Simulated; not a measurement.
Theory: DFT PBE, scalar-relativistic, plane waves, PAW. Settings: cutoff 420 eV, Γ-centred meshes spaced at most about 0.3 Å⁻¹, and about 0.25 Å⁻¹ or finer for metals (2π included), Gaussian smearing. No spin polarisation.

Energies over the elements count from the elements' standard structures at the same level (O₂ as a molecule), with no fitted energy shifts.

These are static total energies at zero pressure. Larger cells and other orderings weren't all tried, so the list isn't exhaustive.

A search for La2O gave 7 distinct relaxed structures. Coordination counts O atoms around La (those within 1.25 times the shortest such distance or 1.15 times the sum of covalent radii). Cells relaxed within their symmetry can be saddle points.

Q: Which structure of La2O came out lowest?

A: The one with space group P4/mmm (No. 123), reached from: random cell. It has a = 3.678 Å, c = 5.150 Å, 23.2 Å³/atom, no gap on the mesh. Around La on its first site lie 4 O at 2.60 Å and 12 La at 3.66–3.68 Å; La on its second site is surrounded by 2 O at 2.58 Å and 12 La at 3.66–3.68 Å; around O lie 6 La at 2.58–2.60 Å. Its energy over the elements is −1.85 eV/atom. Whether it is stable depends on the other phases of the system, which aren't compared here. An observed structure of this formula, if there is one, may be missing.

```
La O
1.0
     3.67755    0.00000    0.00000
     0.00000    3.67755    0.00000
     0.00000    0.00000    5.15036
La O
2 1
Direct
  0.50000 0.50000 0.50000
  0.00000 0.00000 0.00000
  0.00000 0.00000 0.50000
```

Q: How much higher is the I4_1/amd structure with 24.4 Å³/atom and coordination La 3 (reached from: a cell proposed by chemical analogy)?

A: 14 meV/atom. It has the anti-anatase type. It has no gap on its mesh.

Q: How much higher is the P-3m1 structure with 26.1 Å³/atom and coordination La 3 (reached from: LaHg2 type (P-3m1))?

A: 152 meV/atom. It has the anti-cadmium iodide type. It has no gap on its mesh.

Some structure types and database cells were kept out of the candidates from the start, so a known form may be missing.
